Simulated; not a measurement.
## LuAs (zincblende) under strain

Zincblende LuAs, relaxed with r2SCAN in a PAW code. It is cubic, F-43m (No. 216); conventional cell a = 6.311 Å, 31.42 Å³ an atom. Lu is surrounded by 4 As at 2.73 Å; As is surrounded by 4 Lu at 2.73 Å.

The axes x, y and z are those of this cell:
```
CELL_PARAMETERS angstrom
0.00000 3.15538 3.15538
3.15538 0.00000 3.15538
3.15538 3.15538 0.00000
ATOMIC_POSITIONS crystal
Lu 0.00000 0.00000 0.00000
As 0.25000 0.25000 0.25000
```

Unstrained: PBE gives a direct gap of 1.648 eV at X. With r2SCAN the gap is 1.982 eV and direct, at X. The HSE06 gap is direct at X: 2.373 eV. Meshes: PBE 8×8×8, r2SCAN 8×8×8, HSE06 6×6×6. Strains are changes of length per length. After each strain the atoms were relaxed again with r2SCAN in this cell and within any symmetry left, so distortions that break it or need a larger cell weren't tested; points keep the names that they have in the unstrained zone. (Calculated; spin-unpolarised; the phase may be known or hypothetical.)

Changes of the least gap in eV (an overlap counts as a negative gap):
```csv
strain,volume change (%),space group,PBE,r2SCAN,HSE06,"energy rise, r2SCAN (meV/atom)"
uniaxial -1.0 % along z,-1.0,I-4m2,-0.042,-0.042,-0.044,0.6
"epitaxial +4.0 % in the xy plane, free normal strain -8.05 %",-0.5,I-4m2,-0.312,-0.316,-0.342,5.4
isotropic -1.0 % on every length,-3.0,F-43m,-0.041,-0.038,-0.042,5.0
isotropic +0.5 % on every length,+1.5,F-43m,+0.019,+0.018,+0.019,1.3
uniaxial +5.0 % along [111],+5.0,R3m,-0.036,-0.045,-0.050,19.5
```

Uniaxial -1.0 % along z, other directions held. HSE06: the gap goes from 2.373 to 2.329 eV (-0.044 eV). Stress change with r2SCAN, compression positive: xx +0.55, yy +0.55, zz +0.64 GPa.

Epitaxial +4.0 % in the xy plane, free normal strain -8.05 %. HSE06: the gap goes from 2.373 to 2.031 eV (-0.342 eV). Stress change with r2SCAN, compression positive: xx -0.39, yy -0.39, zz +0.02 GPa.

Isotropic -1.0 % on every length. HSE06: the gap goes from 2.373 to 2.331 eV (-0.042 eV). Stress change with r2SCAN, compression positive: xx +1.81, yy +1.81, zz +1.81 GPa. For HSE06, dE_g/d ln V = 1.4 eV over this step.

Isotropic +0.5 % on every length. HSE06: the gap goes from 2.373 to 2.392 eV (+0.019 eV). Stress change with r2SCAN, compression positive: xx -0.83, yy -0.83, zz -0.83 GPa. For HSE06, dE_g/d ln V = 1.3 eV over this step.

Uniaxial +5.0 % along [111], other directions held. HSE06: the gap goes from 2.373 to 2.323 eV (-0.050 eV). Stress change with r2SCAN, compression positive: xx -2.60, yy -2.60, zz -2.60, xy -0.65, xz -0.65, yz -0.65 GPa.

The runs are scalar-relativistic, without spin-orbit coupling.

The meshes of the hybrids are coarse, so their gaps aren't converged to the digits shown.

Wall times with 2 atoms in the input: PBE single point (6 runs), 2 to 4.4 s each; r2SCAN single point (6 runs), 4.2 to 9.5 s each; HSE06 single point (6 runs), 58 to 79 s each. They ran on 4 threads of Arm Neoverse V2. Launch command: `dft run input.yaml --threads 4 --pin off --max-ram 4608MiB --backend cpu --events-out ev --progress --plain --runs-dir out`. Each time covers all that its run computed. The hosts were shared, and the program was a development build.
